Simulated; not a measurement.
MnO: single run

The input file (plane waves):

```yaml
crystal:
  lattice:
    - [0.0, 2.38093007, 2.38093007]
    - [2.38093007, 0.0, 2.38093007]
    - [2.38093007, 2.38093007, 0.0]
  atoms:
    - { symbol: Mn, position: [0.0, 0.0, 0.0], spin: 3.9 }
    - { symbol: O, position: [0.25, 0.25, 0.25] }
kpoints:
  mp_grid: { grid: [7, 7, 7], shift: [0, 0, 0] }
magnetization:
  spin_polarized: true
scf:
  occupations: { method: fermi_dirac }
  max_iter: 75
hamiltonian:
  pseudopotentials: { kind: paw }
  xc: pbe
basis:
  ecutwfc: "520 ev"
output:
  forces: true
  stress: true
  eigenvalues: true
```

Run with:

```bash
dft run input.yaml --threads 1 --pin off --max-ram 2560MiB --backend cpu --events-out ev --progress --plain --runs-dir out
```

Origin of the cell: a known structure type with other elements, at an estimated volume, so it need not be a known compound.

Output:

```
Error: YAML parse error: error: line 20 column 12: unknown unit factor `ev` — a unit is read by its exact case: `eV` is a unit here, `ev` is not
  --> <input>:20:12
   |
18 |   xc: pbe
19 | basis:
20 |   ecutwfc: "520 ev"
   |            ^ unknown unit factor `ev` — a unit is read by its exact case: `eV` is a unit here, `ev` is not
21 | output:
22 |   forces: true
   |
```

Question: What is wrong with this input?

Answer: It holds a cutoff in the wrong unit: `basis.ecutwfc` typed as "520 ev". The program refused the input.

Timing: the run behind this (2 atoms in its input) lasted 0.02 s of wall time on one thread of Arm Neoverse V2. The host was shared, and the program was a development build.
